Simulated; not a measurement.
# RbGdS2 (NaFeO2 type): exact exchange against the cheap answer

The task here is to estimate one member of a computed series from the others.

Method: DFT at several levels, plane waves, PAW.

3 further runs of the same task are left out: 1 that didn't finish, 2 set aside as unsound or not needed.

**Starting point**

Symmetry: R-3m, No. 166, trigonal system. The conventional cell has a = 4.107 Å, b = 4.107 Å, c = 22.930 Å, α = 90.00°, β = 90.00°, γ = 120.00°. Rb (site symmetry -3m) is surrounded by 6 S at 3.32 Å. Gd (site symmetry -3m) is surrounded by 6 S at 2.80 Å. S (site symmetry 3m) has 3 Gd at 2.80 Å and 3 Rb at 3.32 Å as nearest neighbours.

As a file:

```
CELL_PARAMETERS angstrom
2.05364 1.18567 7.64345
-2.05364 1.18567 7.64345
0.00000 -2.37134 7.64345
ATOMIC_POSITIONS crystal
Rb 0.50000 0.50000 0.50000
Gd 0.00000 0.00000 0.00000
S 0.26818 0.26818 0.26818
S 0.73182 0.73182 0.73182
```

An earlier run on this cell at PBE+U (U_eff = 6 eV on Gd 4f) gave 0.79 GPa at 27.917 Å³/atom (6×6×6 mesh), mesh gap 2.02 eV, moments in the atoms' spheres Gd 6.99 μB.

All runs below keep this geometry.

Levels to run, all on a 4×4×4 mesh: PBE with U = 6 eV on Gd 4f; PBE; PBE0 form (fraction 0.15); revPBE0; HSE06 form (fraction 0.5); HSE06 form (fraction 0.15). Hardware: 4 threads of Arm Neoverse V1, shared host.

The first run:

The input, input.yaml:

```yaml
crystal:
  lattice:
    - [2.0536369612, 1.1856678523, 7.6434462328]
    - [-2.0536369612, 1.1856678523, 7.6434462328]
    - [0.0, -2.3713357048, 7.6434462327]
  atoms:
    - { symbol: Rb, position: [0.5, 0.5, 0.5] }
    - { symbol: Gd, position: [0.0, 0.0, 0.0], spin: 7.69 }
    - { symbol: S, position: [0.2681818729, 0.2681818729, 0.2681818729] }
    - { symbol: S, position: [0.7318181271, 0.7318181271, 0.7318181271] }
basis:
  ecutwfc: 420
  ecutrho_ratio: 4
kpoints:
  mp_grid: { grid: [4, 4, 4] }
hamiltonian:
  xc: pbe
  hubbard: { sites: [{ species: Gd, l: f, u_eff: 6.0 }] }
scf:
  occupations: { method: gaussian, width: 0.05 }
  lower_state_search: "off"
output:
  forces: true
  stress: true
  eigenvalues: true
  populations: true
  hubbard: { sites: [{ species: Gd, l: f }] }
  write_density: true
  write_potential: true
  elf: true
  volumetric_format: npy
magnetization:
  spin_polarized: true
checkpoint:
  read: start.run
  write: ck
  compress: false
  write_wavefunctions: false
  write_every: 100000
```

start.run is the folder with the converged state of an earlier run on this cell.

Started as:

```
$ dft run input.yaml --threads 4 --pin off --max-ram 6144MiB --backend cpu --events-out ev --progress --plain --runs-dir out
```

Among the steps run: PBE with U = 6 eV on Gd 4f; PBE; PBE0 form (fraction 0.15); revPBE0; HSE06 form (fraction 0.5); HSE06 form (fraction 0.15).

One of the session's tables, all rows but one given; the rest of the session is left out.

| level | gap on the mesh (eV) | pressure (GPa) | largest spin moment (μB) |
| --- | --- | --- | --- |
| PBE with U = 6 eV on Gd 4f | 2.01 | 0.8 | 6.99 |
| PBE | 1.74 | 0.6 | 6.90 |
| PBE0 form (fraction 0.15) | 2.99 | 0.3 | 6.97 |
| revPBE0 | 3.74 | 1.3 | 6.99 |
| HSE06 form (fraction 0.5) | 3.95 | -0.1 | 7.01 |
| HSE06 form (fraction 0.15) | ? | ? | ? |

Estimate the missing values for HSE06 form (fraction 0.15).

**Answer.** gap on the mesh (eV): 2.57; pressure (GPa): 0.4; largest spin moment (μB): 6.97. In the column «gap on the mesh (eV)» it lies between PBE with U = 6 eV on Gd 4f (2.01) and PBE0 form (fraction 0.15) (2.99).

Limits of these values: Gaps are over this coarse mesh alone, and total energies of different levels can't be compared. The program warned that the SCF threshold is loose for the stress of this hybrid run. Warnings in the runs' records: stability check not made, stress exchange threshold loose, stress scf threshold loose.

Run times: 7 timed runs behind this (inputs of 4 atoms) took 2.5 to 66 s of wall time each (median 55 s), on 4 threads of Arm Neoverse V1. For example: PBE+U single point, 2.5 s; PBE single point, 3.9 s; PBE+U fixed-volume relaxation, 15 s; revPBE0 single point, 62 s. This isn't a like-for-like benchmark. The machines were shared, so the times are rough. The program was a development build.
